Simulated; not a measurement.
# CsBr (zincblende): G0W0 against its settings

Zincblende CsBr, relaxed with r2SCAN; one-shot G0W0 without spin-orbit coupling. (Calculated; spin-unpolarised; the phase may be known or hypothetical.)

```xyz
2
Lattice="0.0000 4.0918 4.0918 4.0918 0.0000 4.0918 4.0918 4.0918 0.0000" Properties=species:S:1:pos:R:3 pbc="T T T"
Cs    0.0000    0.0000    0.0000
Br    2.0459    2.0459    2.0459
```

Gaps are read over the mesh points alone. G0W0 values are finite-basis, finite-mesh values.

| start | potentials | frequency model | mesh | empty bands | screening cutoff (eV) | Kohn-Sham gap (eV) | G0W0 gap (eV) |
| --- | --- | --- | --- | --- | --- | --- | --- |
| PBE | PAW | contour deformation | 4×4×4 | 311 | 100 | 3.97 | 6.51 |
| PBE | PAW | contour deformation | 4×4×4 | 751 | 180 | 3.97 | 6.69 |
| PBE | PAW | contour deformation | 4×4×4 | 1457 | 260 | 3.97 | 6.75 |
| HSE06 | PAW | contour deformation | 4×4×4 | 751 | 180 | 5.03 | 7.20 |
| r2SCAN | PAW | contour deformation | 4×4×4 | 751 | 180 | 4.56 | 6.97 |
| PBE0 | PAW | contour deformation | 4×4×4 | 751 | 180 | 5.76 | 7.42 |
| PBE | PAW | Godby-Needs pole | 4×4×4 | 751 | 180 | 3.97 | 6.64 |
| PBE | PAW | contour deformation | 6×6×6 | 222 | 80 | 3.97 | 6.42 |
| PBE | norm-conserving | contour deformation | 4×4×4 | 751 | 180 | 3.97 | 6.63 |

G0W0 moves the gap on the mesh from 3.97 eV (PBE) to 6.75 eV (W to Γ). Renormalisation factors Z lie between 0.80 and 0.88.

Raising bands and cutoff together moves the gap by +0.18 eV (100 to 180 eV), then +0.06 eV (180 to 260 eV); the last step is still large, so the basis limit isn't reached. Starting from HSE06 (5.03 eV against PBE's 3.97 eV) gives 7.20 eV, +0.51 eV from G0W0@PBE at the same screening cutoff. Starting from r2SCAN (4.56 eV against PBE's 3.97 eV) gives 6.97 eV, +0.28 eV from G0W0@PBE at the same screening cutoff. Starting from PBE0 (5.76 eV against PBE's 3.97 eV) gives 7.42 eV, +0.73 eV from G0W0@PBE at the same screening cutoff. The Godby-Needs plasmon pole differs from contour deformation by -0.05 eV. Norm-conserving potentials (wave cutoff 680 eV against 420 eV) shift the quasiparticle gap by -0.06 eV and the PBE gap by 0.00 eV. r2SCAN runs take a wave cutoff of 500 eV.

Cost: 9 timed runs behind this (inputs of 2 atoms) needed 26 s to 1.8 min of wall time each (median 40 s), on one NVIDIA H100 GPU, with 2 threads of AMD EPYC 7R13 (Zen 3). The hosts were shared, and the program was a development build.
